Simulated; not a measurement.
# SrTe: the band gap up the ladder of functionals

An exercise on one series of results from a longer session: the logs are not shown, and one member is left open.

The runs shown are made with an electronic-structure code. PAW datasets, plane waves. Calculated at 0 K for a non-magnetic cell.

## Starting point

The cell was relaxed beforehand with r2SCAN.

It is cubic, Fm-3m (No. 225); conventional cell a = 6.706 Å, 37.69 Å³ an atom. Near Sr stand 6 Te at 3.35 Å; near Te stand 6 Sr at 3.35 Å.

The structure in full:

```cif
data_structure
_symmetry_space_group_name_H-M 'Fm-3m'
_symmetry_Int_Tables_number 225
_cell_length_a 6.7055
_cell_length_b 6.7055
_cell_length_c 6.7055
_cell_angle_alpha 90.000
_cell_angle_beta 90.000
_cell_angle_gamma 90.000
_cell_volume 301.51
loop_
_atom_site_label
_atom_site_type_symbol
_atom_site_symmetry_multiplicity
_atom_site_Wyckoff_symbol
_atom_site_fract_x
_atom_site_fract_y
_atom_site_fract_z
_atom_site_occupancy
Sr1 Sr 4 a 0.00000 0.00000 0.00000 1
Te1 Te 4 b 0.50000 0.00000 0.00000 1
```

The first run:

input.yaml

```yaml
crystal:
  lattice:
    - [0.0, 3.3527582064, 3.3527582064]
    - [3.3527582064, 0.0, 3.3527582064]
    - [3.3527582064, 3.3527582064, 0.0]
  atoms:
    - { symbol: Sr, position: [0.0, 0.0, 0.0] }
    - { symbol: Te, position: [0.5, 0.5, 0.5] }
kpoints:
  mp_grid: { grid: [6, 6, 6] }
  band_path:
    path:
      - [[0.0, 0.0, 0.0], [0.5, 0.0, 0.5], [0.625, 0.25, 0.625]]
      - [[0.375, 0.375, 0.75], [0.0, 0.0, 0.0], [0.5, 0.5, 0.5], [0.5, 0.25, 0.75], [0.5, 0.0, 0.5]]
    npoints: 10
hamiltonian:
  xc: pbe
scf:
  occupations: { method: fermi_dirac, width: 0.02 }
  n_extra_bands: 4
output:
  forces: true
  stress: true
  eigenvalues: true
```

Among the steps run: Band structure with PBE; r2SCAN at the same geometry; HSE06; PBE+SOC at the same geometry; Quasiparticle levels, G0W0@PBE; PBE0 at the same geometry.

One of the session's tables, all rows but one given; the rest of the session is left out.

| level | gap (eV) |
| --- | --- |
| PBE | 1.77 |
| r2SCAN | 2.17 |
| HSE06 | 2.49 |
| PBE+SOC | 1.49 |
| G0W0@PBE (224 empty bands) | 2.87 |
| PBE0 | ? |

**Question.** Estimate the row for PBE0.

The run gave: gap (eV): 3.15. In the column «gap (eV)» it is the highest.

Meshes: PBE 6×6×6, r2SCAN 6×6×6, HSE06 4×4×4, PBE+SOC 6×6×6, PBE0 4×4×4

Against G0W0@PBE, PBE is short by 1.10 eV, at 62 % of it, and r2SCAN 76 %. PBE0 lies 0.66 eV above HSE06, which differs from it by screening the long-range exchange. G0W0 here is at a finite number of bands, screening cutoff and k mesh, not at the basis limit.

Caveats from the session: Warnings in the runs' records: stress scf threshold loose, stress exchange threshold loose.

Run times: 6 timed runs behind this (inputs of 2 atoms) took 2 to 29 s of wall time each (median 16 s), on 2 threads (processor not recorded). Among them: PBE band structure, 2 s; r2SCAN single point, 3 s; PBE0 single point, 26 s; HSE06 single point, 29 s. Each time covers all that its run computed. The program was a development build.
